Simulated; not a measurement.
# VGa2S4: competing structures

Computed with DFT PBE, scalar-relativistic, plane waves, PAW. Settings: cutoff 420 eV, Γ-centred meshes spaced at most about 0.3 Å⁻¹, and about 0.25 Å⁻¹ or finer for metals (2π included), Gaussian smearing. Spin is collinear in cells that carry moments; the others ran without spin or lost their moments.

Energies over the elements count from the elements' standard structures at the same level, with no fitted energy shifts.

These are static total energies at zero pressure. Larger cells and other orderings weren't all tried, so the list isn't exhaustive. No dispersion correction is applied, so the spacing and binding between layers, chains or molecules are poorly described (P-3m1 at 22.3 Å³/atom, P-3m1 at 21.4 Å³/atom, I4/mmm), and this can change margins and order among such cells. In P-3m1 at 21.4 Å³/atom an odd number of electrons in the primitive cell allows no gap without spin; a larger cell or a magnetic state could open one. No Hubbard U is applied to the 3d shell of V. The reference form of S is held partly by dispersion forces, which this level lacks. Another magnetic order may lie lower.

Invented guesses were relaxed alike, and ends that match in structure, energy and magnetic state were merged. ΔE counts from the first row. Coordination counts S atoms around Ga and V (those within 1.25 times the shortest such distance or 1.15 times the sum of covalent radii). The ends were matched against large subsets of the Crystallography Open Database and the Materials Project, so a missing match doesn't prove that a structure is unreported.

| # | reached from | type and space group | atoms | Å³/atom | coordination | ΔE (meV/atom) | gap on mesh (eV) | moments | in databases |
| --- | --- | --- | --- | --- | --- | --- | --- | --- | --- |
| 1 | a cell proposed by chemical analogy | P-3m1 (No. 164) | 7 | 22.3 | V 6, Ga 4 | 0 | 0.00 | parallel, 2.2 μB | no match |
| 2 | a cell proposed by chemical analogy | P-3m1 (No. 164) | 7 | 21.4 | V 6, Ga 4 | 86 | 0.00 | none | no match |
| 3 | random cell | I4/mmm (No. 139) | 7 | 35.3 | V 4, Ga 4 | 478 | 0.00 | parallel, 1.4 μB | no match |

The lowest: Space group P-3m1 (No. 164), trigonal, a = 3.724 Å, c = 13.000 Å. Ga has 4 S at 2.25–2.37 Å; V has 6 S at 2.48 Å; S on its first site has 3 Ga at 2.37 Å; S on its second site has 1 Ga at 2.25 Å and 3 V at 2.48 Å. Its energy over the elements is −0.73 eV/atom. Whether it is stable depends on the other phases of the system, which aren't compared here. An observed structure of this formula, if there is one, may be missing.

```cif
data_structure
_symmetry_space_group_name_H-M 'P-3m1'
_symmetry_Int_Tables_number 164
_cell_length_a 3.7242
_cell_length_b 3.7242
_cell_length_c 12.9999
_cell_angle_alpha 90.000
_cell_angle_beta 90.000
_cell_angle_gamma 120.000
_cell_volume 156.15
loop_
_atom_site_label
_atom_site_type_symbol
_atom_site_symmetry_multiplicity
_atom_site_Wyckoff_symbol
_atom_site_fract_x
_atom_site_fract_y
_atom_site_fract_z
_atom_site_occupancy
Ga1 Ga 2 d 0.33333 0.66667 0.26794 1
V1 V 1 a 0.00000 0.00000 0.00000 1
S1 S 2 d 0.66667 0.33333 0.34452 1
S2 S 2 d 0.33333 0.66667 0.09449 1
```

The second: Space group P-3m1 (No. 164), trigonal, a = 3.593 Å, c = 13.406 Å. Around V lie 6 S at 2.45 Å; around Ga lie 4 S at 2.27–2.33 Å; S on its first site has 3 Ga at 2.33 Å; S on its second site has 1 Ga at 2.27 Å and 3 V at 2.45 Å. Counting S atoms around Ga and V, the first and the second both have V 6, Ga 4. The first is the arrangement of the second with parallel moments up to 2.2 μB. Cells relaxed within their symmetry can be saddle points.

Space group P-3m1 (No. 164). a = 3.593 Å, b = 3.593 Å, c = 13.406 Å, α = 90.00°, β = 90.00°, γ = 120.00°
| atom | site | symmetry | x | y | z |
| --- | --- | --- | --- | --- | --- |
| V | 1a | -3m. | 0.0000 | 0.0000 | 0.0000 |
| Ga | 2d | 3m. | 0.3333 | 0.6667 | 0.2661 |
| S | 2d | 3m. | 0.6667 | 0.3333 | 0.3458 |
| S | 2d | 3m. | 0.3333 | 0.6667 | 0.0966 |

Some candidate types were left out of the draw beforehand, so a known form may be missing.
